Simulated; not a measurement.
# Sr on Mg(0001): change of the work function, part 2 of 5

Wanted: Δφ(θ) for Sr/Mg(0001), starting from the hcp site.

Plane-wave DFT, RPBE, built-in PAW (the session's first sound run).

So far, work function, upper face (eV): step 2 (the clean slab) 3.67.

**3. Adsorbate added, k-mesh 4×4×1, coverage 0.111 ML**

System of this step: Sr/Mg(0001). The cell holds 37 atoms: 36 Mg and 1 Sr. Its edges and angles: a = 9.630 Å, b = 9.630 Å, c = 28.897 Å, α = 90.0°, β = 90.0°, γ = 60.0°. Vacuum lies along c.

The clean slab as it ended is repeated in the plane and the adsorbate is set on one face; the cell's size fixes the coverage, and the k-mesh shrinks with it to keep the sampling density about even. Adsorbate and upper layers relax, since the dipole depends on the height.

Input file input.yaml:

```yaml
crystal:
  lattice:
    - [9.6299999999, 0.0, 0.0]
    - [4.815, 8.3398246384, 0.0]
    - [0.0, 0.0, 28.8968363829]
  atoms:
    - { symbol: Mg, position: [0.2222222222, 0.2222222222, 0.3114527791] }
    - { symbol: Mg, position: [0.0, 0.0, 0.4016536566] }
    - { symbol: Mg, position: [0.2222222222, 0.2222222222, 0.4924377978] }
    - { symbol: Mg, position: [0.0, 0.0, 0.584659955] }
    - { symbol: Mg, position: [0.2222222222, 0.5555555556, 0.3114527791] }
    - { symbol: Mg, position: [0.0, 0.3333333333, 0.4016536566] }
    - { symbol: Mg, position: [0.2222222222, 0.5555555556, 0.4924377978] }
    - { symbol: Mg, position: [0.0, 0.3333333333, 0.584659955] }
    - { symbol: Mg, position: [0.2222222222, 0.8888888889, 0.3114527791] }
    - { symbol: Mg, position: [0.0, 0.6666666667, 0.4016536566] }
    - { symbol: Mg, position: [0.2222222222, 0.8888888889, 0.4924377978] }
    - { symbol: Mg, position: [0.0, 0.6666666667, 0.584659955] }
    - { symbol: Mg, position: [0.5555555556, 0.2222222222, 0.3114527791] }
    - { symbol: Mg, position: [0.3333333333, 0.0, 0.4016536566] }
    - { symbol: Mg, position: [0.5555555556, 0.2222222222, 0.4924377978] }
    - { symbol: Mg, position: [0.3333333333, 0.0, 0.584659955] }
    - { symbol: Mg, position: [0.5555555556, 0.5555555556, 0.3114527791] }
    - { symbol: Mg, position: [0.3333333333, 0.3333333333, 0.4016536566] }
    - { symbol: Mg, position: [0.5555555556, 0.5555555556, 0.4924377978] }
    - { symbol: Mg, position: [0.3333333333, 0.3333333333, 0.584659955] }
    - { symbol: Mg, position: [0.5555555556, 0.8888888889, 0.3114527791] }
    - { symbol: Mg, position: [0.3333333333, 0.6666666667, 0.4016536566] }
    - { symbol: Mg, position: [0.5555555556, 0.8888888889, 0.4924377978] }
    - { symbol: Mg, position: [0.3333333333, 0.6666666667, 0.584659955] }
    - { symbol: Mg, position: [0.8888888889, 0.2222222222, 0.3114527791] }
    - { symbol: Mg, position: [0.6666666667, 0.0, 0.4016536566] }
    - { symbol: Mg, position: [0.8888888889, 0.2222222222, 0.4924377978] }
    - { symbol: Mg, position: [0.6666666667, 0.0, 0.584659955] }
    - { symbol: Mg, position: [0.8888888889, 0.5555555556, 0.3114527791] }
    - { symbol: Mg, position: [0.6666666667, 0.3333333333, 0.4016536566] }
    - { symbol: Mg, position: [0.8888888889, 0.5555555556, 0.4924377978] }
    - { symbol: Mg, position: [0.6666666667, 0.3333333333, 0.584659955] }
    - { symbol: Mg, position: [0.8888888889, 0.8888888889, 0.3114527791] }
    - { symbol: Mg, position: [0.6666666667, 0.6666666667, 0.4016536566] }
    - { symbol: Mg, position: [0.8888888889, 0.8888888889, 0.4924377978] }
    - { symbol: Mg, position: [0.6666666667, 0.6666666667, 0.584659955] }
    - { symbol: Sr, position: [0.2222222222, 0.2222222222, 0.6885472209] }
kpoints:
  mp_grid: { grid: [4, 4, 1] }
hamiltonian:
  xc: rpbe
scf:
  occupations: { method: fermi_dirac, width: 0.1 }
  convergence: { dr2_threshold: 1.0e-08 }
efield:
  axis: 3
  dipole_correction: true
  ramp_position: 0.97
  ramp_width: 0.06
relax:
  f_tol: 0.02
  max_steps: 60
  constraints:
    - { sites: [0, 1, 4, 5, 8, 9, 12, 13, 16, 17, 20, 21, 24, 25, 28, 29, 32, 33] }
output:
  bader: true
  write_potential: true
  write_density: true
  volumetric_format: npy
```

Run with:

```bash
$ dft run input.yaml --threads 4 --pin off --max-ram 12288MiB --backend cpu --events-out ev --progress --plain --runs-dir out
```

Numbers of over 12 decimals in the logs are rounded to 6 here.

What it wrote:

```text
[...]
Crystal: 37 atoms, lattice volume = 2320.777 Å³
Basis set: ecut = 420 eV, 45295 PW (Γ), exchange–correlation on 144×144×400 points (8 copies of the dense FFT grid, shifted against one another)
Bands: 222, of which v1, the nominal top of the filled ones, is band 185 counted from 1 (184 counted from 0)
Symmetry: 6 space group operations
[...]
k-points: 4 of 16 (time reversal used)
[...]
SCF iter   1: F=—  HF=-72904.275518 eV  |F-HF|=—  |Δ(HF+E_count)|=         —  Δρ=1.76e-3  dr2=1.81e-1  ethr=1.77e-3  p=0.630 e·Å  D=4.91e-2 V/Å  ΔV_dip=-1.42 eV  dr2_dipole=4.66e-2  V_vac-E_F(+/−)=2.26/3.68 eV  ⟨swp⟩=17.0  Hψ=5428  notcnv=0  defer=4
[...]
SCF iter   9: F=-72904.257924 eV  HF=-72904.257924 eV  |F-HF|=3.20e-10  |Δ(HF+E_count)|=   3.18e-8  Δρ=2.63e-7  dr2=6.12e-9  ethr=2.70e-12  p=0.534 e·Å  D=4.16e-2 V/Å  ΔV_dip=-1.20 eV  dr2_dipole=4.10e-10  V_vac-E_F(+/−)=2.47/3.68 eV  ⟨swp⟩=8.0  Hψ=5546  notcnv=0
SCF 1 converged in 9 iterations: F = -72904.257924 eV  dr2 = 6.12e-9
[...]
relax step   1: F+E_penalty+E_count = -72904.25792372 eV  Δ(F+E_penalty+E_count) = +0.000e0 eV  max|allowed force component| = 1.485e-1 eV/Å  Δτ_max = 0.0000 Å  (9 SCF iters, accepted)
[...]
SCF iter   8: F=-72904.302325 eV  HF=-72904.302325 eV  |F-HF|=2.47e-10  |Δ(HF+E_count)|=   4.07e-8  Δρ=1.99e-7  dr2=2.09e-9  ethr=2.70e-12  p=0.546 e·Å  D=4.26e-2 V/Å  ΔV_dip=-1.23 eV  dr2_dipole=4.83e-12  V_vac-E_F(+/−)=2.44/3.67 eV  ⟨swp⟩=11.0  Hψ=5270  notcnv=0
SCF 2 converged in 8 iterations: F = -72904.302325 eV  dr2 = 2.09e-9
relax step   2: F+E_penalty+E_count = -72904.30232524 eV  Δ(F+E_penalty+E_count) = -4.440e-2 eV  max|allowed force component| = 1.241e-1 eV/Å  Δτ_max = 0.0869 Å  (8 SCF iters, accepted)
SCF iter   1: F=—  HF=-72904.322597 eV  |F-HF|=—  |Δ(HF+E_count)|=         —  Δρ=7.31e-4  dr2=4.27e-2  ethr=7.40e-5  p=0.546 e·Å  D=4.26e-2 V/Å  ΔV_dip=-1.23 eV  dr2_dipole=1.20e-2  V_vac-E_F(+/−)=2.44/3.67 eV  ⟨swp⟩=9.8  Hψ=2841  notcnv=0
[...]
SCF iter   8: F=-72904.320073 eV  HF=-72904.320073 eV  |F-HF|=9.90e-10  |Δ(HF+E_count)|=   3.34e-8  Δρ=2.17e-7  dr2=1.86e-9  ethr=2.70e-12  p=0.570 e·Å  D=4.44e-2 V/Å  ΔV_dip=-1.28 eV  dr2_dipole=5.89e-11  V_vac-E_F(+/−)=2.38/3.67 eV  ⟨swp⟩=11.2  Hψ=5090  notcnv=0
SCF 3 converged in 8 iterations: F = -72904.320073 eV  dr2 = 1.86e-9
[...]
relax step   3: F+E_penalty+E_count = -72904.32007320 eV  Δ(F+E_penalty+E_count) = -1.775e-2 eV  max|allowed force component| = 2.442e-2 eV/Å  Δτ_max = 0.1490 Å  (8 SCF iters, accepted)
SCF iter   1: F=—  HF=-72904.320999 eV  |F-HF|=—  |Δ(HF+E_count)|=         —  Δρ=9.49e-5  dr2=2.70e-3  ethr=2.39e-6  p=0.570 e·Å  D=4.44e-2 V/Å  ΔV_dip=-1.28 eV  dr2_dipole=3.13e-4  V_vac-E_F(+/−)=2.38/3.67 eV  ⟨swp⟩=4.0  Hψ=1837  notcnv=0
[...]
SCF iter   7: F=-72904.320504 eV  HF=-72904.320504 eV  |F-HF|=6.69e-10  |Δ(HF+E_count)|=   1.16e-8  Δρ=1.54e-7  dr2=4.16e-9  ethr=2.70e-12  p=0.571 e·Å  D=4.45e-2 V/Å  ΔV_dip=-1.29 eV  dr2_dipole=1.21e-9  V_vac-E_F(+/−)=2.38/3.67 eV  ⟨swp⟩=10.0  Hψ=4778  notcnv=0
SCF 4 converged in 7 iterations: F = -72904.320504 eV  dr2 = 4.16e-9
relax step   4: F+E_penalty+E_count = -72904.32050431 eV  Δ(F+E_penalty+E_count) = -4.311e-4 eV  max|allowed force component| = 1.011e-2 eV/Å  Δτ_max = 0.0166 Å  (7 SCF iters, accepted)
NSCF: frozen V_eff on 4 k-points
[...]
WARN: The output density's exchange-correlation potential varies sharply where the density is thin. Do not read a vacuum level from v_tot or v_xc, or from such a field of the output density. On a cell that repeats whose density bears no net charge and no dipole along the vacuum's axis use v_es (v_loc + v_h of the components); under efield.dipole_correction with no amplitude use v_es + v_field, which holds any externa [...]
SCF converged after 7 iterations
Free energy (F): -72904.320504 eV
[...]
Internal energy: -72903.686431 eV  (E = F + TS)
E sigma→0 (E₀):  -72904.003467 eV
Entropy (-TS):   -0.634074 eV (-17.137 meV/atom)
Fermi energy:    0.360085 eV
Dipole field:    D = 0.044530 V/Å  (p = 0.571111 e·Å, saw-weighted, corrected)
Work function:   Φ+ = 2.3792 eV   Φ− = 3.6660 eV
[...]
--- Forces (eV/Å), atoms counted from 1 ---
  atom   1  Mg     0.00000000    -0.00000000    -0.08306767
  atom   2  Mg    -0.02821565    -0.01629031     0.09869532
  atom   3  Mg     0.00000000     0.00000000    -0.00055193
  atom   4  Mg     0.00022749     0.00013134    -0.00085477
  atom   5  Mg     0.00206793     0.00284554    -0.08872597
  atom   6  Mg    -0.01697531     0.00980070     0.07676359
  atom   7  Mg    -0.00439467    -0.00846471     0.00203279
  atom   8  Mg    -0.00287089     0.00165751    -0.00871465
  atom   9  Mg    -0.00143034    -0.00321365    -0.08872597
  atom  10  Mg     0.00000000     0.03258063     0.09869532
  atom  11  Mg     0.00513332     0.00803825     0.00203279
  atom  12  Mg    -0.00000000    -0.00026268    -0.00085477
  atom  13  Mg     0.00349827     0.00036811    -0.08872597
  atom  14  Mg    -0.00000000    -0.01960140     0.07676359
  atom  15  Mg    -0.00952799     0.00042646     0.00203279
  atom  16  Mg    -0.00000000    -0.00331501    -0.00871465
  atom  17  Mg    -0.00000000     0.00000000    -0.08208668
  atom  18  Mg     0.01697531     0.00980070     0.07676359
  atom  19  Mg     0.00000000     0.00000000    -0.00359142
  atom  20  Mg     0.00287089     0.00165751    -0.00871465
  atom  21  Mg     0.00143034    -0.00321365    -0.08872597
  atom  22  Mg     0.01793340    -0.01035385     0.08889814
  atom  23  Mg    -0.00513332     0.00803825     0.00203279
  atom  24  Mg    -0.00056527     0.00032636    -0.00058896
  atom  25  Mg    -0.00349827     0.00036811    -0.08872597
  atom  26  Mg     0.02821565    -0.01629031     0.09869532
  atom  27  Mg     0.00952799     0.00042646     0.00203279
  atom  28  Mg    -0.00022749     0.00013134    -0.00085477
  atom  29  Mg    -0.00206793     0.00284554    -0.08872597
  atom  30  Mg     0.00000000     0.02070771     0.08889814
  atom  31  Mg     0.00439467    -0.00846471     0.00203279
  atom  32  Mg    -0.00000000    -0.00065272    -0.00058896
  atom  33  Mg     0.00000000     0.00000000    -0.08227973
  atom  34  Mg    -0.01793340    -0.01035385     0.08889814
  atom  35  Mg    -0.00000000    -0.00000000    -0.00098421
  atom  36  Mg     0.00056527     0.00032636    -0.00058896
  atom  37  Sr    -0.00000000    -0.00000000     0.01011412
  max |Σ_I F_I| component: 1.06e-5 eV/Å
--- Band table (eV) ---
  k-point 0: bands = [... 181 lower, 0.1117, 0.1117, 0.4138, 0.6901, 0.6935, 0.6935, 0.7201, 0.7294, ... 33 higher]
  k-point 1: bands = [... 181 lower, 0.1710, 0.2061, 0.2171, 0.4072, 0.4208, 0.5579, 0.7366, 0.8379, ... 33 higher]
  k-point 2: bands = [... 181 lower, -0.2944, 0.4178, 0.4463, 0.4482, 0.4546, 0.5008, 0.5216, 0.6126, ... 33 higher]
  k-point 3: bands = [... 181 lower, -0.2864, -0.1193, -0.1130, -0.0394, 0.0909, 0.3822, 0.4193, 0.7139, ... 33 higher]
--- Relaxed structure (4 steps of the walk, 4 accepted, 0 SCFs on fresh bases) ---
  F+E_penalty+E_count = -72904.32050431 eV   max|allowed force component| = 1.011e-2 eV/Å
  atoms:
    - { symbol: Mg, position: [0.222222, 0.222222, 0.311453] }
    - { symbol: Mg, position: [-1.1111125783211258e-11, -1.111112578321126e-11, 0.4016536566] }
    - { symbol: Mg, position: [0.222222, 0.222222, 0.491737] }
    - { symbol: Mg, position: [0.00144606, 0.00144606, 0.589152] }
    - { symbol: Mg, position: [0.222222, 0.555556, 0.311453] }
    - { symbol: Mg, position: [2.2222224060897133e-11, 0.333333, 0.4016536566] }
    - { symbol: Mg, position: [0.220719, 0.558447, 0.492883] }
    - { symbol: Mg, position: [-0.00472214, 0.335694, 0.580862] }
    - { symbol: Mg, position: [0.222222, 0.888889, 0.311453] }
    - { symbol: Mg, position: [-1.1111167541599798e-11, 0.666667, 0.4016536566] }
    - { symbol: Mg, position: [0.220719, 0.887501, 0.492883] }
    - { symbol: Mg, position: [0.00144606, 0.663775, 0.589152] }
    - { symbol: Mg, position: [0.555556, 0.222222, 0.311453] }
    - { symbol: Mg, position: [0.333333, 2.2222210308134437e-11, 0.4016536566] }
    - { symbol: Mg, position: [0.558447, 0.220719, 0.492883] }
    - { symbol: Mg, position: [0.335694, -0.00472214, 0.580862] }
    - { symbol: Mg, position: [0.555556, 0.555556, 0.311453] }
    - { symbol: Mg, position: [0.333333, 0.333333, 0.4016536566] }
    - { symbol: Mg, position: [0.555556, 0.555556, 0.494276] }
    - { symbol: Mg, position: [0.335694, 0.335694, 0.580862] }
    - { symbol: Mg, position: [0.555556, 0.888889, 0.311453] }
    - { symbol: Mg, position: [0.333333, 0.666667, 0.4016536566] }
    - { symbol: Mg, position: [0.558447, 0.887501, 0.492883] }
    - { symbol: Mg, position: [0.332837, 0.666915, 0.587070] }
    - { symbol: Mg, position: [0.888889, 0.222222, 0.311453] }
    - { symbol: Mg, position: [0.666667, -1.111112578321126e-11, 0.4016536566] }
    - { symbol: Mg, position: [0.887501, 0.220719, 0.492883] }
    - { symbol: Mg, position: [0.663775, 0.00144606, 0.589152] }
    - { symbol: Mg, position: [0.888889, 0.555556, 0.311453] }
    - { symbol: Mg, position: [0.666667, 0.333333, 0.4016536566] }
    - { symbol: Mg, position: [0.887501, 0.558447, 0.492883] }
    - { symbol: Mg, position: [0.666915, 0.332837, 0.587070] }
    - { symbol: Mg, position: [0.888889, 0.888889, 0.311453] }
    - { symbol: Mg, position: [0.666667, 0.666667, 0.4016536566] }
    - { symbol: Mg, position: [0.888889, 0.888889, 0.495162] }
    - { symbol: Mg, position: [0.666915, 0.666915, 0.587070] }
    - { symbol: Sr, position: [0.222222, 0.222222, 0.680493] }
--- Bader charges: 37 sites ---
  site symbol  charge [e]  shift [e]
     0     Mg      0.0563     0.0000
     1     Mg     -0.0239     0.0000
     2     Mg     -0.0882     0.0000
     3     Mg      0.0819     0.0000
     4     Mg      0.0471     0.0000
     5     Mg     -0.0545     0.0000
     6     Mg     -0.0608     0.0000
     7     Mg     -0.2818     0.0000
     8     Mg      0.0471     0.0000
     9     Mg     -0.0239     0.0000
    10     Mg     -0.0608     0.0000
    11     Mg      0.0819     0.0000
    12     Mg      0.0471     0.0000
    13     Mg     -0.0545     0.0000
    14     Mg     -0.0608     0.0000
    15     Mg     -0.2818     0.0000
    16     Mg      0.0677     0.0000
    17     Mg     -0.0545     0.0000
    18     Mg      0.1600     0.0000
    19     Mg     -0.2818     0.0000
    20     Mg      0.0471     0.0000
    21     Mg     -0.0239     0.0000
    22     Mg     -0.0608     0.0000
    23     Mg      0.0023     0.0000
    24     Mg      0.0471     0.0000
    25     Mg     -0.0239     0.0000
    26     Mg     -0.0608     0.0000
    27     Mg      0.0819     0.0000
    28     Mg      0.0471     0.0000
    29     Mg     -0.0239     0.0000
    30     Mg     -0.0608     0.0000
    31     Mg      0.0023     0.0000
    32     Mg      0.0711     0.0000
    33     Mg     -0.0239     0.0000
    34     Mg     -0.1155     0.0000
    35     Mg      0.0023     0.0000
    36     Sr      0.8305     0.0000
  estimated error of the sums over rays = 3.1e-4 e
```

Wall time 5 min (4 threads of Arm Neoverse V2, shared host); peak memory 8.2 GiB.

Relaxation path:

```
step  energy less that of the first step (eV)  largest force component (eV/Å)
   1                                   0.0000                          0.1485
   2                                  -0.0444                          0.1241
   3                                  -0.0621                          0.0244
   4                                  -0.0626                          0.0101
```

The run keeps the 6 symmetry operations that it works with, so distortions that break them were not tested.

The atoms that moved most (Å):

```
atom      dx      dy      dz  length
Sr37   0.000   0.000  -0.233   0.233
Mg12   0.000  -0.024   0.130   0.132
 Mg4   0.021   0.012   0.130   0.132
Mg28  -0.021   0.012   0.130   0.132
Mg16   0.000  -0.039  -0.110   0.117
 Mg8  -0.034   0.020  -0.110   0.117
Mg20   0.034   0.020  -0.110   0.117
Mg35   0.000   0.000   0.079   0.079
```

The relaxed structure:

```cif
data_structure
_symmetry_space_group_name_H-M 'P 1'
_symmetry_Int_Tables_number 1
_cell_length_a 9.6300
_cell_length_b 9.6300
_cell_length_c 28.8968
_cell_angle_alpha 90.000
_cell_angle_beta 90.000
_cell_angle_gamma 60.000
_cell_volume 2320.78
loop_
_atom_site_label
_atom_site_type_symbol
_atom_site_fract_x
_atom_site_fract_y
_atom_site_fract_z
_atom_site_occupancy
Mg1 Mg 0.22222 0.22222 0.31145 1
Mg2 Mg 0.00000 0.00000 0.40165 1
Mg3 Mg 0.22222 0.22222 0.49174 1
Mg4 Mg 0.00145 0.00145 0.58915 1
Mg5 Mg 0.22222 0.55556 0.31145 1
Mg6 Mg 0.00000 0.33333 0.40165 1
Mg7 Mg 0.22072 0.55845 0.49288 1
Mg8 Mg 0.99528 0.33569 0.58086 1
Mg9 Mg 0.22222 0.88889 0.31145 1
Mg10 Mg 0.00000 0.66667 0.40165 1
Mg11 Mg 0.22072 0.88750 0.49288 1
Mg12 Mg 0.00145 0.66377 0.58915 1
Mg13 Mg 0.55556 0.22222 0.31145 1
Mg14 Mg 0.33333 0.00000 0.40165 1
Mg15 Mg 0.55845 0.22072 0.49288 1
Mg16 Mg 0.33569 0.99528 0.58086 1
Mg17 Mg 0.55556 0.55556 0.31145 1
Mg18 Mg 0.33333 0.33333 0.40165 1
Mg19 Mg 0.55556 0.55556 0.49428 1
Mg20 Mg 0.33569 0.33569 0.58086 1
Mg21 Mg 0.55556 0.88889 0.31145 1
Mg22 Mg 0.33333 0.66667 0.40165 1
Mg23 Mg 0.55845 0.88750 0.49288 1
Mg24 Mg 0.33284 0.66691 0.58707 1
Mg25 Mg 0.88889 0.22222 0.31145 1
Mg26 Mg 0.66667 0.00000 0.40165 1
Mg27 Mg 0.88750 0.22072 0.49288 1
Mg28 Mg 0.66377 0.00145 0.58915 1
Mg29 Mg 0.88889 0.55556 0.31145 1
Mg30 Mg 0.66667 0.33333 0.40165 1
Mg31 Mg 0.88750 0.55845 0.49288 1
Mg32 Mg 0.66691 0.33284 0.58707 1
Mg33 Mg 0.88889 0.88889 0.31145 1
Mg34 Mg 0.66667 0.66667 0.40165 1
Mg35 Mg 0.88889 0.88889 0.49516 1
Mg36 Mg 0.66691 0.66691 0.58707 1
Sr37 Sr 0.22222 0.22222 0.68049 1
```

Numbers from this step:

| Item | Value |
| --- | --- |
| energy at zero smearing | -72904.0035 eV |
| work function, upper face | 2.379 eV |
| work function, lower face | 3.666 eV |
| dipole along the normal | 0.5711 e·Å |
| step between the vacuum levels | -1.287 eV |

Running mean over 2.60652 Å of the planar mean; the ramp of the sawtooth is left out. The electron's electrostatic potential energy less the Fermi level by z:

```
z (Å)  electron's electrostatic potential energy less the Fermi level (eV)
    4                                                                 3.66
    5                                                                 3.65
    6                                                                 3.52
    7                                                                 2.48
    8                                                                -2.17
    9                                                                -4.10
   10                                                                -4.11
   11                                                                -4.09
   12                                                                -4.05
   13                                                                -3.89
   14                                                                -4.06
   15                                                                -3.97
   16                                                                -3.86
   17                                                                -4.06
   18                                                                -2.31
   19                                                                0.660
   20                                                                0.929
   21                                                                 1.51
   22                                                                 2.20
   23                                                                 2.34
   24                                                                 2.37
   25                                                                 2.38
```

The relaxation took 4 steps and lowered the energy by 0.063 eV; the largest force on the free atoms ends at 0.010 eV/Å.

The covered face has 2.38 eV, -1.29 eV against the clean one; the bare back face has moved by -0.01 eV, a measure of how thin the slab is.

(Part 2 of 5 ends here.)

[Logs are printed without paths, hosts, clocks, repeated set-up lines and the standing remarks that a program may print on its own settings, such as how far it seeks lower states.]

[Hosts, paths, dates, database ids (printed as entryN), source tags and the programs' standing remarks are cut or masked in the printed files.]

[Maps of the electrostatic potential energy from the program leave out the sawtooth potential of an applied field or a dipole correction, so their vacuum need not be flat; planar profiles and work functions include it.]
